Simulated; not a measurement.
Theory: DFT PBE, scalar-relativistic, plane waves, PAW. All cells share a 420 eV cutoff and Γ-centred k meshes spaced at most about 0.3 Å⁻¹ (about 0.25 or finer for metals, 2π included). No spin polarisation.

Each guess is relaxed in cell and atoms at zero pressure, on a coarse mesh first where it starts far from rest and then on a converged one. The steps can't lower the symmetry of the start, but it can rise. Energies are static (0 K, no zero-point motion).

Two unrelaxed guesses for HfH₃F:

Guess 1.

```
Hf H F
1.0
     3.49715    0.00000    0.00000
     0.00000    3.49715    0.00000
     0.00000    0.00000    3.63781
Hf H F
1 3 1
Direct
  0.50000 0.50000 0.50000
  0.00000 0.00000 0.50000
  0.50000 0.00000 0.00000
  0.00000 0.50000 0.00000
  0.00000 0.00000 0.00000
```

Guess 2.

```
Hf H F
1.0
     3.52744    0.00000    0.00000
     0.00000    2.51187    2.51961
     0.00000   -2.51187    2.51961
Hf H F
1 3 1
Cartesian
  0.0000 0.0000 0.0000
  0.0000 0.0000 2.4798
  1.7637 -1.2338 3.7699
  1.7637 1.2338 3.7699
  1.7637 0.0000 2.5594
```

Question: Where do they end, and which end is lower?

Answer: Guess 2 ends lower, by 1.16 eV/atom. Guess 1: P4/mmm at 8.9 Å³/atom → P4/mmm at 8.6 Å³/atom; Guess 2: Amm2 at 8.9 Å³/atom → Amm2 at 12.8 Å³/atom. Counting F or H atoms around Hf (for each partner element, those within 1.25 times its shortest distance or 1.15 times the sum of covalent radii, where it is the nearest in units of that sum or under 1.3; a plus sign parts groups by distance over the sum of covalent radii), the end of guess 1 has Hf 4+8 and the end of guess 2 has Hf 7. End of guess 1. Conventional cell: a = 3.253 Å, c = 4.078 Å. Hf is surrounded by 4 H at 2.30 Å and 8 H at 2.61 Å; around H on a site of symmetry 4/mmm lie 2 F at 2.04 Å, 4 Hf at 2.30 Å and 8 H at 2.61 Å; F is surrounded by 4 H at 1.63 Å and 2 H at 2.04 Å (long against covalent radii, as for large ions); 1 more site not described. End of guess 2. Conventional cell: a = 3.035 Å, b = 5.690 Å, c = 7.388 Å. Around Hf lie 5 H at 1.90–1.98 Å, 2 F at 2.11 Å and 2 Hf at 3.04 Å; H on a site of symmetry mm2 is surrounded by 1 Hf at 1.90 Å and 4 H at 2.28 Å; F is surrounded by 2 Hf at 2.11 Å and 4 H at 2.36–2.37 Å; 1 more site not described.

Cells without such a test can be saddle points. Shaken at random and relaxed again, the end of guess 2 falls into a cell with space group Cm (No. 8), 299 meV/atom lower and the lowest form computed, so it is a saddle point or a shallow minimum. Weakly bound directions are ill-defined at this level, which has no dispersion term (Amm2), and this can change margins and order among such cells. Spin–orbit coupling, which can matter for Hf, is left out. With hydrogen, zero-point motion can shift such differences by 10 meV/atom or more. Some candidate types were left out of the draw beforehand, so a known form may be missing.
